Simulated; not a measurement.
**V₂S₅: competing structures**

The calculation used DFT PBE, scalar-relativistic, plane waves, PAW. All cells share a 420 eV cutoff and Γ-centred k meshes spaced at most about 0.3 Å⁻¹ (about 0.25 or finer for metals, 2π included). Spin is collinear in cells that carry moments; the others ran without spin or lost their moments.

The zero of energy is the elements' standard structures at the same level; no fitted shifts are applied.

All energies are static (0 K, no zero-point motion). Larger cells and other orderings weren't all tried, so the list isn't exhaustive. No dispersion correction is applied, so the spacing and binding between layers, chains or molecules are poorly described (P-3m1 at 28.8 Å³/atom, P-3m1 at 24.5 Å³/atom, P31m, Pmmn), and this can change margins and order among such cells. Kohn–Sham gaps at this level usually fall short of measured ones. No Hubbard U is applied to the 3d shell of V. The reference form of S is held partly by dispersion forces, which this level lacks. The magnetic state reached may not be the lowest.

Invented guesses were relaxed alike, and ends that match in structure, energy and magnetic state were merged. ΔE counts from the first row. Coordination counts S atoms around V (those within 1.25 times the shortest such distance or 1.15 times the sum of covalent radii; a plus sign parts nearer from farther groups).

```tsv
#	reached from	type and space group	atoms	Å³/atom	coordination	ΔE (meV/atom)	gap on mesh (eV)	moments
1	a cell proposed by chemical analogy	P-3m1 (No. 164)	14	28.8	V 6	0	0.00	opposed, 0.4 μB
2	a cell proposed by chemical analogy	P-3m1 (No. 164)	14	24.5	V 6	13	0.00	none
3	a cell proposed by chemical analogy	P31m (No. 157)	7	33.7	V 1+3	135	1.55	none
4	a cell proposed by chemical analogy	Pmmn (No. 59)	14	28.9	V 1+4	136	0.62	none
```

The lowest: Space group P-3m1 (No. 164), trigonal, a = 6.372 Å, c = 11.455 Å. V on a site of symmetry 2/m has 6 S at 2.35 Å; V on a site of symmetry -3m has 6 S at 2.35 Å; around S on a site of symmetry m lie 3 V at 2.35 Å; S on a site of symmetry 3m is surrounded by 3 V at 2.35 Å; S on a second site of symmetry 3m is surrounded by 1 S at 1.91 Å. Its energy over the elements is −0.67 eV/atom. Whether it is stable depends on the other phases of the system, which aren't compared here. An observed structure of this formula, if there is one, may be missing.

```
V S
1.0
     6.37167    0.00000    0.00000
    -3.18584    5.51803    0.00000
     0.00000    0.00000   11.45527
V S
4 10
Direct
  0.50000 0.00000 0.00000
  0.00000 0.50000 0.00000
  0.50000 0.50000 0.00000
  0.00000 0.00000 0.00000
  0.66650 0.83325 0.12806
  0.16675 0.83325 0.12806
  0.33350 0.16675 0.87194
  0.83325 0.66650 0.87194
  0.66667 0.33333 0.12817
  0.83325 0.16675 0.87194
  0.33333 0.66667 0.87183
  0.16675 0.33350 0.12806
  0.00000 0.00000 0.41671
  0.00000 0.00000 0.58329
```

The second: Space group P-3m1 (No. 164), trigonal, a = 6.384 Å, c = 9.734 Å. Around V on a site of symmetry 2/m lie 6 S at 2.35–2.36 Å; around V on a site of symmetry -3m lie 6 S at 2.35 Å; around S on a site of symmetry 3m lies 1 S at 1.91 Å; S on a site of symmetry m is surrounded by 3 V at 2.35 Å; 1 more site not described. Counting S atoms around V, the first and the second both have V 6. The first and the second both hold S–S pairs. The first is the arrangement of the second with opposed moments up to 0.4 μB. Cells relaxed within their symmetry can be saddle points.

```xyz
14
Lattice="6.3845 0.0000 0.0000 -3.1922 5.5291 0.0000 0.0000 0.0000 9.7341" Properties=species:S:1:pos:R:3 pbc="T T T"
V     3.1922    0.0000    0.0000
V    -1.5961    2.7646    0.0000
V     1.5961    2.7646    0.0000
V     0.0000    0.0000    0.0000
S     0.0000    0.0000    3.9124
S     0.0000    0.0000    5.8217
S     1.5933    4.6060    1.4563
S    -1.5933    4.6060    1.4563
S     1.5990    0.9232    8.2778
S     3.1922    3.6828    8.2778
S     3.1922    1.8430    1.4747
S     4.7855    0.9232    8.2778
S     0.0000    3.6861    8.2595
S     0.0000    1.8463    1.4563
```

Some structure types and database cells were kept out of the candidates from the start, so a known form may be missing.
